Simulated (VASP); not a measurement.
# MgO: G0W0 on PBE, by tags set and frequency points

MgO, Fm-3m (no. 225), 2 atoms in the cell. PBE, GW; PAW potentials Mg_GW, O_GW (PBE set).

| Tags set | Frequency points | Quasiparticle gap on the mesh (eV) | Gap of the starting point on the mesh (eV) | Quasiparticle gap at the zone centre (eV) | Starting gap at the zone centre (eV) | Correction of the gap between the band edges on the mesh (eV) | Time (s) |
|---|---|---|---|---|---|---|---|
| NOMEGA = 48, OMEGAMAX left out | 48 | 7.43 | 4.84 | 7.43 | 4.84 | 2.59 | 9.0 |
| NOMEGA = 48, OMEGAMAX = 30 | 48 | 7.44 | 4.84 | 7.44 | 4.84 | 2.60 | 9.1 |
| NOMEGA = 96, OMEGAMAX left out | 96 | 7.43 | 4.84 | 7.43 | 4.84 | 2.58 | 9.3 |
| NOMEGA = 96, OMEGAMAX = 30 | 96 | 7.43 | 4.84 | 7.43 | 4.84 | 2.58 | 9.3 |
| NOMEGA = 96, OMEGAMAX = 20 | 96 | 7.43 | 4.84 | 7.43 | 4.84 | 2.59 | 9.3 |
| NOMEGA = 96, OMEGAMAX = 60 | 96 | 7.44 | 4.84 | 7.44 | 4.84 | 2.59 | 9.3 |
| NOMEGA = 200, OMEGAMAX left out | 200 | 7.43 | 4.84 | 7.43 | 4.84 | 2.58 | 10 |
| NOMEGA = 200, OMEGAMAX = 30 | 200 | 7.42 | 4.84 | 7.42 | 4.84 | 2.58 | 10 |

Limits: the gaps are those between levels on the mesh, so a band edge that lies off it isn't seen.

## Input of the first row

INCAR.step1:
```
SYSTEM = MgO
ALGO = Normal
EDIFF = 1E-8
ENCUT = 500
GGA = PE
ISMEAR = 0
KPAR = 4
LASPH = .True.
LCHARG = .False.
LREAL = .False.
LWAVE = .True.
NELM = 150
PREC = Accurate
SIGMA = 0.05
```

INCAR.step2, as INCAR.step1 but for:
```
- ALGO = Normal
- NELM = 150
+ ALGO = Exact
+ ISTART = 1
+ LOPTICS = .True.
+ NBANDS = 88
+ NELM = 1
```

INCAR.step3:
```
SYSTEM = MgO
ALGO = EVGW0
ENCUT = 500
ENCUTGW = 160
GGA = PE
ISMEAR = 0
ISTART = 1
KPAR = 4
LASPH = .True.
LCHARG = .False.
LREAL = .False.
LWAVE = .False.
NBANDS = 88
NBANDSGW = 8
NELMGW = 1
NOMEGA = 48
PREC = Accurate
PRECFOCK = Fast
SIGMA = 0.05
```

KPOINTS:
```
k-points
0
Gamma
  4 4 4
```

POSCAR:
```
MgO
1.0
    0.0000000000      2.0970013927      2.0970013927
    2.0970013927      0.0000000000      2.0970013927
    2.0970013927      2.0970013927      0.0000000000
Mg O
1 1
Direct
    0.0000000000      0.0000000000      0.0000000000
    0.5000000000      0.5000000000      0.5000000000
```

Commands (each step's output is kept before the next begins):
```
cat potpaw_PBE.64/Mg_GW/POTCAR potpaw_PBE.64/O_GW/POTCAR > POTCAR
cp INCAR.step1 INCAR
mpirun -np 4 vasp_std > vasp.out
cp INCAR.step2 INCAR
mpirun -np 4 vasp_std > vasp.out
cp INCAR.step3 INCAR
mpirun -np 4 vasp_std > vasp.out
```

Changes of the last row against the first:
```
(step 3)
- NOMEGA = 48
+ NOMEGA = 200
+ OMEGAMAX = 30
```

VASP 6.6.1 took 9.0 s on 4 cores (AMD EPYC 7R13 (Zen 3)), a shared host.
